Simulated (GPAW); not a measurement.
The system is TiC.

```
CELL_PARAMETERS angstrom
3.04209 0.00000 0.00000
-1.52104 2.63452 0.00000
0.00000 0.00000 2.69797
ATOMIC_POSITIONS crystal
Ti 0.00000 0.00000 0.50000
C 0.33333 0.66667 0.00000
```

The cell was built by a generator and needn't be a form met in nature.

- Program: GPAW 26.7.0
- Task: relaxation of cell and atoms
- Functional: BLYP
- Potentials or basis: PAW data sets generated in the run's folder for this functional
- Cutoff: 800 eV
- Basis: pw
- k mesh: 10 × 10 × 10
- Occupations: fermi-dirac, width 0.05 eV
- Spin: no spin polarisation

At the start: pressure 7.1 GPa; volume 10.81 Å³/atom.

Where does the relaxation end?

Over 7 steps the energy falls by 9.1 meV/atom and the volume is 11.18 Å³/atom (+3.4 %); space group P-6m2 (No. 187, to 0.05 Å).

The path:
```
step  energy change (eV)  largest force (eV/Å)  pressure (GPa)  volume (Å³)
   1              0.0000                0.0000            7.08        21.62
   2             -0.0089                0.0000            4.76        21.85
   3             -0.0178                0.0000            0.15        22.33
   4             -0.0180                0.0000           -0.02        22.35
   5             -0.0182                0.0000           -0.27        22.38
   6             -0.0183                0.0000           -0.18        22.38
   7             -0.0182                0.0000           -0.04        22.37
```

Final structure:
```
Ti C
1.0
     3.08356    0.00000    0.00000
    -1.54178    2.67045    0.00000
     0.00000    0.00000    2.71628
Ti C
1 1
Direct
  0.00000 0.00000 0.50000
  0.33333 0.66667 0.00000
```

Caveat: the real-space grid changes only in steps as the cell moves.

Time and hardware: the BLYP cell relaxation behind this (2 atoms in its input) took 2.6 min (wall time) on one thread of Arm Neoverse V2. The host was shared with other jobs, which can slow a run.
